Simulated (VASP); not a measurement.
**Mg$_{2}$Sn in VASP 6.6.1, single-point calculation**

INCAR

```
LREAL = .FALSE.
ISIF = 2
PREC = Accurate
EDIFF = 1E-7
NSW = 0
LASPH = .TRUE.
BMIX = 0.5
LWAVE = .FALSE.
IBRION = -1
GGA = PE
IVDW = 12
ENCUT = 520
ISMEAR = -1
NELM = 63
LCHARG = .FALSE.
SIGMA = 0.02
NBANDS = 16
```

KPOINTS

```
KPOINTS created by Atomic Simulation Environment
0
Gamma
6 6 6
0 0 0
```

POSCAR

```
Sn Mg
 1.0000000000000000
     0.0000000000000000    3.3799352820999999    3.3461359292999999
     3.3799352820999999    0.0000000000000000    3.3461359292999999
     3.3799352820999999    3.3799352820999999    0.0000000000000000
 Sn  Mg
   1   2
Cartesian
  0.0000000000000000  0.0000000000000000  0.0000000000000000
  1.6899676410499997  1.6899676410499997  1.6730679646499995
  5.0699029231499990  5.0699029231499990  5.0192038939499986
```

The recommended PBE PAW datasets give the neutral cell 18 valence electrons.

Command

```
mpirun -np 1 vasp_std
```

OSZICAR

```
N       E                     dE             d eps       ncg     rms          rms(c)
DAV:   1     0.963489454519E+02    0.96349E+02   -0.84616E+03   960   0.118E+03
DAV:   2     0.216564020962E+00   -0.96132E+02   -0.93490E+02  1008   0.302E+02
DAV:   3    -0.749129649312E+01   -0.77079E+01   -0.76796E+01  1280   0.753E+01
DAV:   4    -0.768576793175E+01   -0.19447E+00   -0.19445E+00  1168   0.129E+01
DAV:   5    -0.769353212059E+01   -0.77642E-02   -0.77641E-02  1392   0.232E+00    0.328E+00
DAV:   6    -0.743059610476E+01    0.26294E+00   -0.32155E-01  1192   0.242E+00    0.172E+00
DAV:   7    -0.739476411583E+01    0.35832E-01   -0.12284E-01  1160   0.265E+00    0.647E-01
DAV:   8    -0.739561691241E+01   -0.85280E-03   -0.11984E-02  1208   0.137E+00    0.211E-01
DAV:   9    -0.739570785762E+01   -0.90945E-04   -0.11623E-03  1272   0.435E-01    0.603E-02
DAV:  10    -0.739570236686E+01    0.54908E-05   -0.98761E-05  1144   0.644E-02    0.144E-02
DAV:  11    -0.739570389222E+01   -0.15254E-05   -0.29519E-05  1128   0.490E-02    0.817E-03
DAV:  12    -0.739570339708E+01    0.49513E-06   -0.22043E-06  1272   0.153E-02    0.450E-03
DAV:  13    -0.739570341012E+01   -0.13039E-07   -0.42471E-07  1072   0.518E-03
   1 F= -.82912692E+01 E0= -.82911608E+01  d E =-.216846E-03
```

Standard output (part)

```
POSCAR found type information on POSCAR SnMg
 POSCAR found :  2 types and       3 ions
 LDA part: xc-table for (Slater+PW92), standard interpolation
 POSCAR, INCAR and KPOINTS ok, starting setup
 WAVECAR not read
 entering main loop
```

From OUTCAR

```
k-points           NKPTS =     30   k-points in BZ     NKDIM =     30   number of bands    NBANDS=     16

   NELECT =      18.0000    total number of electrons

   dimension x,y,z NGX =    36 NGY =   36 NGZ =   36
   dimension x,y,z NGXF=    72 NGYF=   72 NGZF=   72

  energy-cutoff  :      520.00
  volume of cell :       76.45
      direct lattice vectors                 reciprocal lattice vectors
     0.000000000  3.379935282  3.346135929    -0.147931827  0.147931827  0.149426087
     3.379935282  0.000000000  3.346135929     0.147931827 -0.147931827  0.149426087
     3.379935282  3.379935282  0.000000000     0.147931827  0.147931827 -0.149426087

 k-points in reciprocal lattice and weights: KPOINTS created by Atomic Simulation Env
   0.00000000  0.00000000  0.00000000       0.005
   0.16666667  0.00000000  0.00000000       0.037
   0.33333333  0.00000000  0.00000000       0.037
   0.50000000  0.00000000  0.00000000       0.019
   0.16666667  0.16666667  0.00000000       0.009
   0.33333333  0.16666667  0.00000000       0.037
   0.50000000  0.16666667  0.00000000       0.037
  -0.33333333  0.16666667  0.00000000       0.037
   ...

 E-fermi :   4.2977

 k-point     1 :       0.0000    0.0000    0.0000
  band No.  band energies     occupation
      1     -16.6117      2.00000
      2     -16.6095      2.00000
      3     -16.6095      2.00000
      4     -16.5719      2.00000
      5     -16.5693      2.00000
      6      -4.7969      2.00000
      7       4.3473      0.15444
      8       4.3473      0.15443
      9       4.3913      0.01835
     10       5.8388      0.00000
     11       6.4808      0.00000
     12       6.5373      0.00000
     13       6.5373      0.00000
     14       8.4556      0.00000
     15       9.7676      0.00000
     16       9.8824      0.00000

 k-point     2 :       0.1667    0.0000    0.0000
  band No.  band energies     occupation
      1     -16.6111      2.00000
      2     -16.6090      2.00000
      3     -16.6086      2.00000
      4     -16.5718      2.00000
      5     -16.5692      2.00000
      6      -4.5714      2.00000
      7       2.5021      2.00000
      8       4.0387      2.00000
      9       4.0786      1.99996
     10       5.7579      0.00000
     11       6.9411      0.00000
     12       6.9574      0.00000
     13       7.8387      0.00000
     14       8.7414      0.00000
     15       8.8009      0.00000
     16       9.3343      0.00000

 k-point     3 :       0.3333    0.0000    0.0000
  band No.  band energies     occupation
      1     -16.6103      2.00000
      2     -16.6077      2.00000
      3     -16.6069      2.00000
      4     -16.5714      2.00000
      5     -16.5690      2.00000
      6      -3.9742      2.00000
      7       0.4653      2.00000
      8       3.6384      2.00000
      9       3.6962      2.00000
     10       5.2358      0.00000
     11       6.7946      0.00000
     12       6.8485      0.00000
     13       8.6384      0.00000
     14       9.5669      0.00000
     15       9.6234      0.00000
     16      10.0350      0.00000

 ...

  Total      -0.37880    -0.37880    -0.12921     0.00000    -0.00000     0.00000
  in kB      -7.93845    -7.93845    -2.70770     0.00000    -0.00000     0.00000
  external pressure =       -6.19 kB  Pullay stress =        0.00 kB

 POSITION                                       TOTAL-FORCE (eV/Angst)
 -----------------------------------------------------------------------------------
      0.00000      0.00000      0.00000        -0.000000      0.000000      0.000000
      1.68997      1.68997      1.67307         0.000000     -0.000000      0.000000
      5.06990      5.06990      5.01920        -0.000000     -0.000000     -0.000000
 -----------------------------------------------------------------------------------
    total drift:                               -0.000000      0.000000      0.000000

  FREE ENERGIE OF THE ION-ELECTRON SYSTEM (eV)
  ---------------------------------------------------
  free  energy   TOTEN  =        -8.2912692019 eV

  energy  without entropy=       -8.2910523557  energy(sigma->0) =       -8.29116078
```

It converged. Results: gap between bands v and c on the k mesh -0.24 eV (bands overlap: a metal); least direct gap on the k mesh 1.45 eV; pressure -0.6 GPa. Band v is the last that the valence electrons fill when counted band by band, and c is the next.

On sound settings PBE gives a gap of -0.24 eV on its mesh and a pressure of 1.4 GPa for the intended cell.

The run took about 32 s on one core of a shared host (Intel Xeon Platinum 8488C) and held 0.23 GiB at most.
